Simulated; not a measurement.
**LaTe, relaxed from a PbO-type start to space group Pm-3m (read at 0.02 Å)**

Computed with an electronic-structure code (plane waves, PAW, 420 eV cutoff): PBE, scalar-relativistic, no spin polarisation, 6×6×8 k-mesh, Gaussian smearing of 0.05 eV. The datasets are the program's generated set soft_2.

```xyz
4
Lattice="5.5792 0.0000 0.0000 0.0000 5.5792 0.0000 0.0000 0.0000 3.9257" Properties=species:S:1:pos:R:3 pbc="T T T"
La    2.7896    0.0000    1.9629
La    0.0000    2.7896    1.9629
Te    0.0000    0.0000    0.0000
Te    2.7896    2.7896    0.0000
```

The start was a prototype's sites filled with these elements. The Crystallography Open Database lists the compound in space group Fm-3m (rock salt), so this is a trial structure.

The geometry was relaxed with PBE and stays fixed; the gap of the first row includes a band path, the others are on their meshes. A negative pressure means that the level wants a smaller cell.

```json
{"level": "PBE", "k-mesh": "6×6×8", "gap (eV)": "metal", "P (GPa)": "0.0", "f electrons (Löwdin)": "0.19", "rough cost (core-min)": "–"}
```

Problem. And under r²SCAN (6×6×8, 500 eV): gap, pressure?

Solution. Gap zero (metallic), pressure 0.3 GPa; cost of the order of 50 core-seconds.

Problem. And under LDA (6×6×8): gap, pressure?

Solution. Gap zero (metallic), pressure -4.4 GPa; cost roughly 15 core-seconds.

Problem. What do the gap and the pressure become under PBE with spin–orbit coupling (6×6×8)?

Solution. Gap zero (metallic), pressure 0.0 GPa; cost about 2.4 core-minutes.

Problem. And under PBEsol (6×6×8): gap, pressure?

Solution. Gap zero (metallic), pressure -3.0 GPa; cost roughly 15 core-seconds.

**Reading the ladder.**

To first order a pressure P at this geometry moves the equilibrium volume by ΔV/V ≈ P/B0, with B0 = 58 GPa from PBE's equation of state: r²SCAN 0.33/57.7 = +0.6 %, about 30.7 Å³/atom; PBEsol −2.97/57.7 = −5.2 %, about 29.0 Å³/atom; LDA −4.41/57.7 = −7.6 %, about 28.2 Å³/atom (from 30.55). These are estimates, not relaxations, and those over 6 % overshoot where the cell shrinks, since it stiffens.

The pressures rise from LDA over PBEsol to PBE. The gradient terms favour an uneven density and so weaken the binding; PBEsol's are smaller than PBE's, and LDA has none.

Pressures are a third of the stress tensor's trace; costs are rough, on shared cores (Arm Neoverse V2).
